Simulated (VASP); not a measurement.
SnS2, 3 atoms in the cell. Symmetry: R-3m, No. 166, trigonal system. The conventional cell has a = 3.661 Å, b = 3.661 Å, c = 18.053 Å, α = 90.00°, β = 90.00°, γ = 120.00°. Around Sn (site symmetry -3m) lie 6 S at 2.57 Å. S (site symmetry 3m) has 3 Sn at 2.57 Å as nearest neighbours. The cell was built by a generator and needn't be a form met in nature.

```yaml
Program: VASP 6.6.1
Task: single point
Functional: HSE06
Potentials_or_basis: VASP PAW PBE potentials, release 64 (Sn_d, S)
Cutoff: 520 eV
k_mesh: 4 × 4 × 4
Occupations: gaussian, width 0.01 eV
Spin: no spin polarisation
Dipole_correction: no
Exchange_at_q_=_0: truncated
Grid_for_exact_exchange_PRECFOCK: Normal
Screening_parameter: 0.2079 1/A
Further_INCAR_settings: ALGO = Normal; EDIFF = 1e-06; NBANDS = 20
```

Potentials or basis: VASP PAW PBE potentials, release 64 (Sn_d, S).

Run with:

```sh
$ cat potpaw_PBE.64/Sn_d/POTCAR potpaw_PBE.64/S/POTCAR > POTCAR
$ cp INCAR.step1 INCAR
$ mpirun -np 1 vasp_std > vasp.out
$ cp INCAR.step2 INCAR
$ mpirun -np 1 vasp_std > vasp.out
```

Hardware: 1 thread of Intel(R) Xeon(R) Platinum 8488C (Sapphire Rapids), on a shared host.

Problem. Estimate the wall time of this run.

Solution. Run time: 61 min on 1 thread of Intel(R) Xeon(R) Platinum 8488C (Sapphire Rapids), on a shared host, peak memory 0.43 GiB. Counts: scf iterations 9, k points 13.
